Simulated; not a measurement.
Elements on the sites of an ideal fcc lattice, at a guessed lattice constant:

```yaml
crystal:
  lattice:
    - [-3.97906, 3.97906, -3.97906]
    - [3.97906, 3.97906, 3.97906]
    - [3.97906, -3.97906, -3.97906]
  atoms:
    - { symbol: Pd, position: [0.25000, 0.00000, 0.75000] }
    - { symbol: Pd, position: [0.00000, 0.25000, 0.75000] }
    - { symbol: Pd, position: [0.50000, 0.50000, 0.00000] }
    - { symbol: Pd, position: [0.25000, 0.75000, 0.00000] }
    - { symbol: Ag, position: [0.75000, 0.50000, 0.75000] }
    - { symbol: Ag, position: [0.25000, 0.25000, 0.50000] }
    - { symbol: Ag, position: [0.00000, 0.50000, 0.50000] }
    - { symbol: Ag, position: [0.75000, 0.00000, 0.25000] }
    - { symbol: Os, position: [0.50000, 0.75000, 0.75000] }
    - { symbol: Os, position: [0.00000, 0.00000, 0.00000] }
    - { symbol: Os, position: [0.25000, 0.50000, 0.25000] }
    - { symbol: Os, position: [0.75000, 0.25000, 0.00000] }
    - { symbol: Pt, position: [0.50000, 0.00000, 0.50000] }
    - { symbol: Pt, position: [0.50000, 0.25000, 0.25000] }
    - { symbol: Pt, position: [0.75000, 0.75000, 0.50000] }
    - { symbol: Pt, position: [0.00000, 0.75000, 0.25000] }
```

Cell and atoms were relaxed without symmetry on coarser meshes and computed once more. Method: DFT PBE, scalar-relativistic, plane waves, PAW.

Settings: cutoff 420 eV, Γ-centred mesh 6×6×6 on the computed 16-atom cell, Gaussian smearing of 0.10 eV; no spin polarisation.

The relaxation ran on 3×3×3 k points with a smearing of 0.1 eV, from sites shaken by 0.02 Å.

Problem. What does the relaxation give?

Solution. A volume of 15.55 Å³/atom and no gap on the mesh. It lies 0.22 eV/atom above the elements' standard states (static lattices, no corrections for gases). The atoms leave their sites by 0.08 Å (root mean square) and 0.15 Å at most, and the cell stretches by up to 0.7 % at fixed volume.

```yaml
crystal:
  lattice:
    - [-3.95451, 3.93753, -3.95581]
    - [3.95620, 3.98226, 3.99885]
    - [3.94758, -3.98057, -3.99192]
  atoms:
    - { symbol: Pd, position: [0.25264, 0.99737, 0.75528] }
    - { symbol: Pd, position: [0.00371, 0.25045, 0.75668] }
    - { symbol: Pd, position: [0.50403, 0.50584, 0.00396] }
    - { symbol: Pd, position: [0.25739, 0.75329, 0.00443] }
    - { symbol: Ag, position: [0.74979, 0.49754, 0.75114] }
    - { symbol: Ag, position: [0.25329, 0.25074, 0.50268] }
    - { symbol: Ag, position: [0.00238, 0.50268, 0.50320] }
    - { symbol: Ag, position: [0.75207, 0.99928, 0.25514] }
    - { symbol: Os, position: [0.51666, 0.77247, 0.75175] }
    - { symbol: Os, position: [0.99383, 0.01332, 0.99224] }
    - { symbol: Os, position: [0.23739, 0.48826, 0.24551] }
    - { symbol: Os, position: [0.75878, 0.23695, 0.99691] }
    - { symbol: Pt, position: [0.49705, 0.99428, 0.50455] }
    - { symbol: Pt, position: [0.49151, 0.25035, 0.23557] }
    - { symbol: Pt, position: [0.74679, 0.74838, 0.50650] }
    - { symbol: Pt, position: [0.00165, 0.74268, 0.24177] }
```

The final mesh leaves forces up to 0.15 eV/Å and stresses up to 0.2 GPa: the relaxation ran on a coarser mesh, so the cell's shape, its bonds and its energy belong partly to that mesh.

Spin-orbit coupling is left out, which matters for the bands of heavy elements. Spin polarisation was left out, and a magnetic state may lie lower.

Cost: 2 runs of about 10 core-minutes in all (earlier runs that led there not counted), on Intel Xeon 6975P-C (Granite Rapids) (shared hosts).